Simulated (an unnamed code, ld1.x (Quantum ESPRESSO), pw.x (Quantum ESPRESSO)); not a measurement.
## From atom to crystal: TM potential for N (Z = 7)

nitrogen (N), norm-conserving Troullier–Martins (Kleinman–Bylander form), made with ld1.x (Quantum ESPRESSO) 7.5 (PBE, scalar-relativistic). Core [He], reference 2s2 2p3. Waves: 2p (bound): rc 1.50 bohr; 3d channel at 0.3 Ry: rc 1.30 bohr; 2s (bound): rc 1.00 bohr. Local part: the s channel. Core correction: a·sin(br)/r model core inside 0.60 bohr.

Atomic tests: cutoffs needed: 55 Ry and 140 Ry (the cutoffs (Ry, on a coarse ladder) from which the occupation-weighted sum of valence levels, in a spherical-Bessel basis at the reference potential, stays within 10 and 1 mRy of its value at 400 Ry); ghost test: no extra level below or beside the all-electron valence levels (p, d, s, f tested) (spherical-Bessel basis up to 400 Ry, 20 bohr box); largest excitation error: +1029 meV (all-electron minus pseudo) for 2s1 2p0, out of 7 test configurations.

Crystal test: sc N in pw.x 7.5, no spin, 17³ k-points, Fermi–Dirac smearing 0.01 Ry, cutoffs 170/680 Ry. The reference is all-electron LAPW (unnamed code) with the same functional, mesh and smearing; V0 and B0 come from Birch–Murnaghan fits to the pressures at five volumes. Errors are pseudo minus all-electron; Δ is the rms difference of the E(V) curves that follow from these fits, minima aligned, over ±6 % about the mean V0. Mesh and smearing are coarse, so the numbers serve the comparison and aren't converged zero-temperature values; the lattice is a test structure that the element need not adopt. Spin polarisation is left out.

| V (Å³/atom) | P all-electron (GPa) | P pseudo (GPa) |
| --- | --- | --- |
| 6.337 | 4.71 | 5.18 |
| 6.503 | -0.18 | 0.28 |
| 6.670 | -4.61 | -4.17 |
| 6.837 | -8.71 | -8.28 |
| 7.003 | -12.52 | -12.11 |

All-electron: a0 = 1.866 Å (V0 = 6.50 Å³/atom), B0 = 181.9 GPa.

Pseudopotential: mean pressure error (GPa): +0.44; a0 (Å): 1.868; a0 error (%): +0.08; B0 error (%): -0.3; Δ (meV/atom): 0.6.

Task: At the middle volume, how do free energy and pressure move when the wave cutoff is lowered (ecutrho kept at four times it)?

Result:

```tsv
cutoff (Ry)	shift of F (meV/atom)	shift of P (GPa)
76	+80.5	-1.11
102	+35.9	-3.09
136	+3.1	-0.58
```

The run at the middle volume (165 k-points, 7 iterations) took about 17 s on one core of a shared host (Neoverse-V2, 96 threads, 742 GiB, load 31).
